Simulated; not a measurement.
Runs of the program on MnBr2. All rows change the cell; the cell of one of them follows. The structure is cubic, space group Fm-3m (No. 225). The conventional cell has a = 6.687 Å, b = 6.687 Å, c = 6.687 Å, α = 90.00°, β = 90.00°, γ = 90.00°. Mn (site symmetry m-3m) has 8 Br at 2.90 Å as nearest neighbours. Around Br (site symmetry -43m) lie 4 Mn at 2.90 Å. The cell comes from a database or a generator and needn't be the stable form of this composition.

```tsv
level	spin	U	cutoff (eV)	gap on the mesh (eV)	pressure (GPa)	moment (μB)
PBEsol+U	collinear, antiferromagnetic start	Mn d U = 4 eV	420	1.93	1.0	0.00
r2SCAN+U	collinear, antiferromagnetic start	Mn d U = 2 eV	500	2.27	2.6	0.00
PBEsol+U	collinear, ferrimagnetic start	Mn d U = 4 eV	420	1.62	1.0	0.00
r2SCAN+U	collinear, antiferromagnetic start	Mn d U = 5 eV	500	(b)	(a)	0.00
```

Alike in all rows: task single point; potentials or basis built-in PAW; cell another cell of the same crystal, with 6 atoms; k mesh 5 × 5 × 5; smearing gaussian 0.05 eV.

Task: Estimate the missing entries.

Result: (a) 3.7; (b) 2.67.

Caveats: the magnetic or orbital state may not be the lowest; odd divisions of the mesh miss points on the zone boundary, where band edges often lie, so the gap on the mesh can be too wide; the PAW data sets come from PBE, with cores solved anew for the run's functional, which leaves a small shift of forces and pressure.

A k mesh can miss the band edges, and the runs leave out spin-orbit coupling on Br.

Wall time of the runs with 6 atoms in the input: PBEsol+U single point (2 runs), 9.7 to 16 s each; r2SCAN+U single point (2 runs), 21 s each. They ran on 2 threads of Arm Neoverse V1. Launch command: `dft run input.yaml --threads 2 --pin off --max-ram 5632MiB --backend cpu --events-out ev --progress --plain --runs-dir out`. This isn't a like-for-like benchmark. The hosts were shared, so the times are rough. The program was a development build.
